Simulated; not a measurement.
An ordered 4-atom cell of Ba2SeS on the rocksalt lattice (R-3m), relaxed with r2SCAN in a PAW code. Space group R-3m (No. 166), trigonal; a = 4.620 Å, c = 22.648 Å in the conventional setting, 34.88 Å³ an atom. S is surrounded by 6 Ba at 3.23 Å; Se is surrounded by 6 Ba at 3.30 Å; Ba is surrounded by 3 S at 3.23 Å and 3 Se at 3.30 Å.

The axes x, y and z are those of this cell:
```
CELL_PARAMETERS angstrom
2.30987 1.33360 7.54945
-2.30987 1.33360 7.54945
0.00000 -2.66721 7.54945
ATOMIC_POSITIONS crystal
S 0.00000 0.00000 0.00000
Se 0.50000 0.50000 0.50000
Ba 0.25267 0.25267 0.25267
Ba 0.74733 0.74733 0.74733
```

Unstrained: PBE gives an indirect gap of 2.079 eV, from Γ to F; the least direct gap is 2.254 eV at F. The r2SCAN gap is indirect, 2.435 eV (Γ to F), below the direct gap of 2.611 eV at F. With HSE06 the valence top lies at Γ and the conduction bottom at F, 2.928 eV higher; the smallest vertical gap, at F, is 3.135 eV. Meshes: PBE 6×6×6, r2SCAN 6×6×6, HSE06 4×4×4. Strains are changes of length per length. After each strain the atoms were relaxed again with r2SCAN within the symmetry that the strain leaves, so tilts or polar shifts that break it weren't tested; points keep the names that they have in the unstrained zone. These are computed values for a spin-unpolarised cell that may be hypothetical; none is a measurement.

**Question.** Apply uniaxial -3.97 % along x, other directions held. How far does the gap move, against the unstrained cell?

**Answer.** PBE: the gap goes from 2.079 to 1.922 eV (-0.157 eV); with r2SCAN the top three valence levels at Γ, grouped 2+1 from the top over 47 meV, become 1+1+1 over 173 meV. r2SCAN: the gap goes from 2.435 to 2.272 eV (-0.163 eV). HSE06: the gap goes from 2.928 to 2.764 eV (-0.164 eV). The r2SCAN energy rises by 13.3 meV an atom.

The runs are scalar-relativistic, without spin-orbit coupling.

The splittings at Γ are without spin-orbit coupling, which exceeds them in such compounds, regroups them and changes the shifts of the gap.

Wall-clock times with 4 atoms in the input: PBE single point, 10 s on 4 threads; PBE band structure, 23 s on 2 threads; r2SCAN single point (2 runs), 20 to 39 s each on 2 to 4 threads; PBE relaxation, 68 s on 2 threads; r2SCAN relaxation, 1.7 min on 2 threads; HSE06 single point (2 runs), 4.8 to 11 min each on 2 to 4 threads. They ran on Arm Neoverse N1 (where recorded). Launch command of the longest: `dft run input.yaml --threads 2 --pin off --max-ram 2211MiB --backend cpu --events-out ev --progress --plain --runs-dir out`. Each time covers all that its run computed. Some hosts were shared with other jobs. The program was a development build.
